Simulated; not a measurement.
# OsO2: the cost of one run

Computed with an electronic-structure code (DFT RPBE + D4 with U = 2 eV on Os 5d, scalar-relativistic, plane waves, PAW, unless a step's input says otherwise).

3 further runs of the same task are left out: 1 that didn't finish, 2 set aside as unsound or not needed. Runs told in other sessions of the task aren't counted.

## (1) Starting point

The structure is tetragonal, space group P4_2/mnm (No. 136). Conventional cell: a = 4.497 Å, b = 4.497 Å, c = 3.188 Å, α = 90.00°, β = 90.00°, γ = 90.00°. Around Os (site symmetry mmm) lie 6 O at 1.95 to 2.02 Å. Around O (site symmetry m2m) lie 3 Os at 1.95 to 2.02 Å.

Coordinates:

```
CELL_PARAMETERS angstrom
4.49718 0.00000 0.00000
0.00000 4.49718 0.00000
0.00000 0.00000 3.18831
ATOMIC_POSITIONS crystal
Os 0.00000 0.00000 0.00000
Os 0.50000 0.50000 0.50000
O 0.30612 0.30612 0.00000
O 0.19388 0.80612 0.50000
O 0.69388 0.69388 0.00000
O 0.80612 0.19388 0.50000
```

At PBE+U (U_eff = 2 eV on Os 5d), an earlier run found 6.83 GPa for this cell of 10.747 Å³/atom (6×6×8 mesh), metallic, spin moments in the atoms' spheres Os 0.61, -0.61 μB. The cell is compressed at this level. The large moments point both ways and cancel.

## (2) At the given cell

Contents of input.yaml:

```yaml
crystal:
  lattice:
    - [4.4971849976, 2.3515e-06, 0.0]
    - [2.3515e-06, 4.4971849976, 0.0]
    - [0.0, 0.0, 3.1883136163]
  atoms:
    - { symbol: Os, position: [0.0, 0.0, 0.0], spin: 0.68 }
    - { symbol: Os, position: [0.5, 0.5, 0.5], spin: -0.68 }
    - { symbol: O, position: [0.3061209588, 0.3061209588, 0.0] }
    - { symbol: O, position: [0.1938784541, 0.8061215459, 0.5] }
    - { symbol: O, position: [0.6938790412, 0.6938790412, 0.0] }
    - { symbol: O, position: [0.8061215459, 0.1938784541, 0.5] }
basis:
  ecutwfc: 420
  ecutrho_ratio: 4
kpoints:
  mp_grid: { grid: [6, 6, 8] }
hamiltonian:
  xc: rpbe
  dispersion: d4
  hubbard: { sites: [{ species: Os, l: d, u_eff: 2.0 }] }
scf:
  occupations: { method: gaussian, width: 0.05 }
  lower_state_search: "off"
output:
  forces: true
  stress: true
  eigenvalues: true
  populations: true
magnetization:
  spin_polarized: true
relax:
  f_tol: 0.02
  max_steps: 40
  cell: { stress_tol: 0.2, fix: [volume] }
checkpoint:
  read: start.run
  write: ck
  compress: false
  write_wavefunctions: false
  write_every: 100000
```

start.run holds the state of a PBE+U run on this cell.

The run is started by

```bash
dft run input.yaml --threads 4 --pin off --max-ram 8192MiB --backend cpu --events-out ev --progress --plain --runs-dir out
```

Q: Estimate wall time and peak memory on 4 threads of Arm Neoverse V1, shared host.

About 17 s, with a peak of 0.64 GiB.
